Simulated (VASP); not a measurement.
Wanted: the native input for a VASP 6.6.1 run.

| Item | Value |
| --- | --- |
| Task | relaxation of the atoms |
| Functional | LDA |
| Potentials or basis | VASP PAW LDA potentials, release 64 (Sr_sv, O, Ti_sv) |
| Cutoff | 520 eV |
| k mesh | 9 × 9 × 1 |
| Occupations | gaussian, width 0.05 eV |
| Spin | no spin polarisation |
| Dipole correction | yes |
| Further INCAR settings | ALGO = Normal; EDIFF = 1e-06; IBRION = 2; EDIFFG = -0.02; NSW = 90 |

The structure of Sr3Ti2O7 lies in POSCAR:

```
Sr3Ti2O7
1.0
    3.8601100000      0.0000000000      0.0000000000
    0.0000000000      3.8601100000      0.0000000000
    0.0000000000      0.0000000000     28.4476830600
Sr O Ti
3 7 2
Direct
    0.0000000000      0.0000000000      0.3643084600
    0.0000000000      0.0000000000      0.5000000000
    0.0000000000      0.0000000000      0.6356915400
    0.5000000000      0.5000000000      0.3643084600
    0.0000000000      0.5000000000      0.4321542300
    0.5000000000      0.0000000000      0.4321542300
    0.5000000000      0.5000000000      0.5000000000
    0.0000000000      0.5000000000      0.5678457700
    0.5000000000      0.0000000000      0.5678457700
    0.5000000000      0.5000000000      0.6356915400
    0.5000000000      0.5000000000      0.4321542300
    0.5000000000      0.5000000000      0.5678457700
```

The cell was built by a generator and needn't be a form met in nature.

These files were run (other wordings do the same):

INCAR

```
PREC = Accurate ; ENCUT = 520
EDIFF = 1E-6 ; ISMEAR = 0
SIGMA = 0.05 ; LREAL = F
LASPH = T ; NELM = 120
ALGO = Normal ; ISIF = 2
LWAVE = F ; LCHARG = F
LDIPOL = T ; IDIPOL = 3
DIPOL = 0.5 0.5 0.500 ; GGA = CA
IBRION = 2 ; NSW = 90
EDIFFG = -0.02 ; KPAR = 4
```

KPOINTS

```
regular mesh
0
Gamma
  9 9 1
```

Potentials or basis: VASP PAW LDA potentials, release 64 (Sr_sv, O, Ti_sv).

Run with:

```bash
$ cat potpaw_LDA.64/Sr_sv/POTCAR potpaw_LDA.64/O/POTCAR potpaw_LDA.64/Ti_sv/POTCAR > POTCAR
$ mpirun -np 4 vasp_std > vasp.out
```

Results of the run:

The energy gained by relaxing is 30.4 meV/atom and the ionic steps are 12. The largest force after relaxing is 0.013 eV/Å and the band gap on the k mesh is 1.92 eV, indirect (least direct gap 2.10 eV).

Run time: 14 min on 4 MPI ranks on Intel(R) Xeon(R) 6975P-C (Granite Rapids), on a shared host, peak memory 0.59 GiB a rank.
